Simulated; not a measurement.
An input:

```yaml
crystal:
  lattice:
    - [3.6874296825, 0.0, 0.0]
    - [-1.8437148413, 3.1934077797, 0.0]
    - [0.0, 0.0, 11.832496929]
  atoms:
    - { symbol: "Y", position: [1.0, 1.0, 1.0] }
    - { symbol: "Y", position: [1.0, 1.0, 0.5] }
    - { symbol: "Y", position: [0.3333333333, 0.6666666667, 0.25] }
    - { symbol: "Y", position: [0.6666666667, 0.3333333333, 0.75] }
hamiltonian:
  xc: blyp
  pseudopotentials:
    kind: paw
    paw:
      "Y": "pseudopotentials/Y.paw"
basis:
  ecutwfc: 420
  fft_grid_basis: typed
kpoints:
  mp_grid: { grid: [11, 11, 3], shift: [0, 0, 0] }
magnetization:
  spin_polarized: false
scf:
  occupations: { method: fermi_dirac, width: 0.1 }
  lower_state_search: "off"
output:
  stress: true
```

and its output:

```
Engine: dft, x86_64-unknown-linux-gnu
Pseudopotentials: kind: paw
Pseudopotential: Y, paw, valence charge 11, recommended cutoff 420 eV (normal) 
Functional definition: BLYP
  parameter beta = 0.0042
  parameter a = 0.04918
  parameter b = 0.132
  parameter c = 0.2533
  parameter d = 0.349
  exchange = b88_x(beta = beta)
  correlation = lyp_c(a = a, b = b, c = c, d = d)
Crystal: 4 atoms, lattice volume = 139.333 Å³
Basis set: ecut = 420 eV, 2751 PW (Γ), exchange–correlation on 50×50×160 points (8 copies of the dense FFT grid, shifted against one another)
Bands: 27, of which v1, the nominal top of the filled ones, is band 22 counted from 1 (21 counted from 0)
Symmetry: 24 space group operations
Space group: P63/mmc (ITA 194), of the structure as read, at distance tolerance 5.2e-5 Å
k-points: 32 of 363
Non-local potential: Y, projectors of the file, l = 0: 3, l = 1: 2, l = 2: 2, l = 3: 1
PAW form: soft (Blöchl's): semilocal exchange-correlation on the pseudo side does not see the compensation charge
PAW frozen core: Y, regenerated for the run's functional, and the local potential with it (the file was generated under x = pbe(κ = 0.804, μ = 0.2195149727645171), c = pbe(β = 0.06672455060314922))
PAW one-centre angular grid: Y, 590 points (default); XC on 64 Gauss nodes
Initial density: superposition of atomic densities (neutral atoms: chi_scale 0, normalization atom), corrected by the library's trained network
Initial wavefunctions: pseudopotential atomic-orbital guess
Functional: x = b88, c = lyp
SCF iter   1: F=—  HF=-15444.782249 eV  |F-HF|=—  |Δ(HF+E_count)|=         —  Δρ=4.31e-3  dr2=3.73e-2  ethr=1.77e-3  ⟨swp⟩=4.3  Hψ=7783  notcnv=0
automatic band count: the SCF goes on with 32 bands, as 27 were too few: the levels above may hold too much charge
SCF iter   2: F=—  HF=-15444.777287 eV  |F-HF|=—  |Δ(HF+E_count)|=   4.96e-3  Δρ=2.67e-3  dr2=1.51e-2  ethr=8.47e-5  ⟨swp⟩=1.0  Hψ=1282  notcnv=0
SCF iter   3: F=—  HF=-15444.775656 eV  |F-HF|=—  |Δ(HF+E_count)|=   1.63e-3  Δρ=5.56e-4  dr2=6.68e-4  ethr=3.44e-5  ⟨swp⟩=3.0  Hψ=1810  notcnv=0
SCF iter   4: F=—  HF=-15444.775754 eV  |F-HF|=—  |Δ(HF+E_count)|=   9.86e-5  Δρ=1.60e-4  dr2=7.51e-5  ethr=1.52e-6  ⟨swp⟩=2.0  Hψ=1215  notcnv=0
SCF iter   5: F=—  HF=-15444.775773 eV  |F-HF|=—  |Δ(HF+E_count)|=   1.84e-5  Δρ=4.70e-5  dr2=4.21e-6  ethr=1.71e-7  ⟨swp⟩=2.0  Hψ=1215  notcnv=0
SCF iter   6: F=—  HF=-15444.775776 eV  |F-HF|=—  |Δ(HF+E_count)|=   3.00e-6  Δρ=1.11e-5  dr2=1.99e-7  ethr=9.57e-9  ⟨swp⟩=2.0  Hψ=1226  notcnv=0
SCF iter   7: F=-15444.775776 eV  HF=-15444.775776 eV  |F-HF|=1.45e-8  |Δ(HF+E_count)|=   2.48e-7  Δρ=2.48e-6  dr2=7.71e-9  ethr=2.27e-10  ⟨swp⟩=4.0  Hψ=2839  notcnv=0
SCF 1 converged in 7 iterations: F = -15444.775776 eV  dr2 = 7.71e-9
SCF converged after 7 iterations
Free energy (F): -15444.775776 eV
Harris-Foulkes:  -15444.775776 eV  (|F-HF|=1.45e-8)
Internal energy: -15444.537694 eV  (E = F + TS)
E sigma→0 (E₀):  -15444.656735 eV
Entropy (-TS):   -0.238082 eV (-59.521 meV/atom)
Fermi energy:    9.195459 eV
--- Per-component energies (eV) ---
  E_band       = -501.694599
  E_kinetic    = 1216.255497
  E_local      = -2551.330405  (includes V_loc(G=0)·N_el)
  E_nonlocal   = 202.406727
  E_hartree    = 811.880854
  E_xc         = -680.046977
  E_vxc        = -778.121542  (∫ρ·V_xc dr)
  E_paw        = -11362.388011  (= ΣΔE_a)
  E_vpaw       = -214.668335  (= ΣTr[D̂ρ^β])
  E_aug_tail   = 0.000011  (compensation charges beyond the density's cutoff)
  E_ewald      = -3081.625700
  E_core_change = 0.310310  (= ΣΔE_core)
  E_smearing   = -0.238082  (= −TS)
  E_closure    = 0.000000  (closes the sum)
  Σ components = -15444.775776   (vs F -15444.775776, Δ=0.00e0)
--- Stress (GPa, compression-positive) ---
       -1.362401      -0.000000      -0.000000
       -0.000000      -1.362401      -0.000000
       -0.000000      -0.000000      -1.402621
  P = ⅓ Tr σ = -1.3758 GPa (-13.758 kbar)
```

Cost: the BLYP equation of state behind this (4 atoms in its input) took 2.2 s on 2 threads of Intel Xeon 6975P-C (Granite Rapids). The host was shared, and the program was a development build.
